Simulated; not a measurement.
All numbers below come from DFT PBE, scalar-relativistic, plane waves, PAW. All cells share a 420 eV cutoff and Γ-centred k meshes spaced at most about 0.3 Å⁻¹ (about 0.25 or finer for metals, 2π included). No spin polarisation.

Each guess is relaxed in cell and atoms at zero pressure, on a coarse mesh first where it starts far from rest and then on a converged one. The steps can't lower the symmetry of the start, but it can rise. Energies are static (0 K, no zero-point motion).

Two unrelaxed guesses for Zn3CdO:

A.

```yaml
crystal:
  lattice:
    - [5.01982, 0.00000, 0.00000]
    - [-2.50991, 4.34729, 0.00000]
    - [0.00000, 0.00000, 3.97084]
  atoms:
    - { symbol: Zn, position: [0.50000, 0.00000, 0.50000] }
    - { symbol: Zn, position: [0.00000, 0.50000, 0.50000] }
    - { symbol: Zn, position: [0.50000, 0.50000, 0.50000] }
    - { symbol: Cd, position: [0.00000, 0.00000, 0.00000] }
    - { symbol: O, position: [0.00000, 0.00000, 0.50000] }
```

B.

```yaml
crystal:
  lattice:
    - [4.49139, 0.00000, 0.00000]
    - [0.00000, 4.49139, 0.00000]
    - [0.00000, 0.00000, 4.49139]
  atoms:
    - { symbol: Zn, position: [0.50000, 0.00000, 0.00000] }
    - { symbol: Zn, position: [0.00000, 0.50000, 0.00000] }
    - { symbol: Zn, position: [0.00000, 0.00000, 0.50000] }
    - { symbol: Cd, position: [0.50000, 0.50000, 0.50000] }
    - { symbol: O, position: [0.00000, 0.00000, 0.00000] }
```

Problem. Which guess leads to the lower structure, and by how much?

Solution. B ends lower, by 129 meV/atom. A: P6/mmm at 17.3 Å³/atom → P6/mmm at 19.4 Å³/atom; B: Pm-3m at 18.1 Å³/atom → Pm-3m (antiperovskite type) at 15.9 Å³/atom. Counting Cd or Zn atoms around O (for each partner element, those within 1.25 times its shortest distance or 1.15 times the sum of covalent radii, where it is the nearest in units of that sum or under 1.3), the end of A has O 2 and the end of B has O 6. End of A. Conventional cell: a = 4.994 Å, c = 4.482 Å. Zn is surrounded by 2 O at 2.50 Å and 4 Zn at 2.50 Å; Cd is surrounded by 2 O at 2.24 Å; O is surrounded by 2 Cd at 2.24 Å and 6 Zn at 2.50 Å. End of B. Conventional cell: a = 4.300 Å. Zn has 2 O at 2.15 Å, 4 Cd at 3.04 Å and 8 Zn at 3.04 Å; Cd is surrounded by 12 Zn at 3.04 Å; O has 6 Zn at 2.15 Å.

Ends held by symmetry can be saddle points. Neither end is the lowest form computed: that has space group R3m (No. 160) and lies 234 meV/atom below the better end. Some candidate types were left out of the draw beforehand, so a known form may be missing.
